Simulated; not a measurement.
# HgO: a single-point run

The task is a single-point run on HgO. The structure is shown as the input types it. The cell is built on a prototype (rocksalt) and needn't be the phase found in nature.

Computed with an electronic-structure code (density functional or hybrid calculation with the settings of its input, plane waves (as first typed), unless a step's input says otherwise).

1 further run of the same task is left out (for a known fault of the program).

**1. The system as given**

It takes space group Fm-3m (No. 225, cubic). Conventional cell: a = 4.857 Å, b = 4.857 Å, c = 4.857 Å, α = 90.00°, β = 90.00°, γ = 90.00°. Hg (site symmetry m-3m) has 6 O at 2.43 Å as nearest neighbours. O (site symmetry m-3m) is surrounded by 6 Hg at 2.43 Å.

Coordinates:

```cif
data_structure
_symmetry_space_group_name_H-M 'Fm-3m'
_symmetry_Int_Tables_number 225
_cell_length_a 4.8567
_cell_length_b 4.8567
_cell_length_c 4.8567
_cell_angle_alpha 90.000
_cell_angle_beta 90.000
_cell_angle_gamma 90.000
_cell_volume 114.56
loop_
_atom_site_label
_atom_site_type_symbol
_atom_site_symmetry_multiplicity
_atom_site_Wyckoff_symbol
_atom_site_fract_x
_atom_site_fract_y
_atom_site_fract_z
_atom_site_occupancy
Hg1 Hg 4 a 0.00000 0.00000 0.00000 1
O1 O 4 b 0.50000 0.00000 0.00000 1
```

**2. Running it**

input.yaml

```yaml
crystal:
  lattice:
    - [0.0, 2.4283474775, 2.4283474775]
    - [2.4283474775, 0.0, 2.4283474775]
    - [2.4283474775, 2.4283474775, 0.0]
  atoms:
    - { symbol: Hg, position: [0.0, 0.0, 0.0] }
    - { symbol: O, position: [0.5, 0.5, 0.5] }
kpoints:
  mp_grid: { grid: [6, 6, 6] }
hamiltonian:
  xc: pbesol
scf:
  occupations: { method: fermi_dirac, width: 0.02 }
  n_extra_bands: 4
  mixing: { beta: 0.005 }
  max_iter: 60
output:
  forces: true
  stress: true
  eigenvalues: true
```

The run is started by

```sh
$ dft run input.yaml --threads 4 --pin off --max-ram 3686MiB --backend cpu --events-out ev --progress --plain --runs-dir out
```

What happens when this is run?

The program finished normally. That alone doesn't make the input a sound one.

Look at the input: scf.mixing.beta is 0.005. The risk: mixing too weak. Here it converged all the same; such a setting changes the road, not the converged state.

To check: delete scf.mixing.beta (the default then holds).

Of two timed runs behind this (inputs of 2 atoms), the shorter took 0.38 s of wall time and the longer 0.45 s, on 4 threads of Arm Neoverse V1. For example: PBEsol single point, 0.38 s. The hosts were shared with other jobs. The program was a development build.
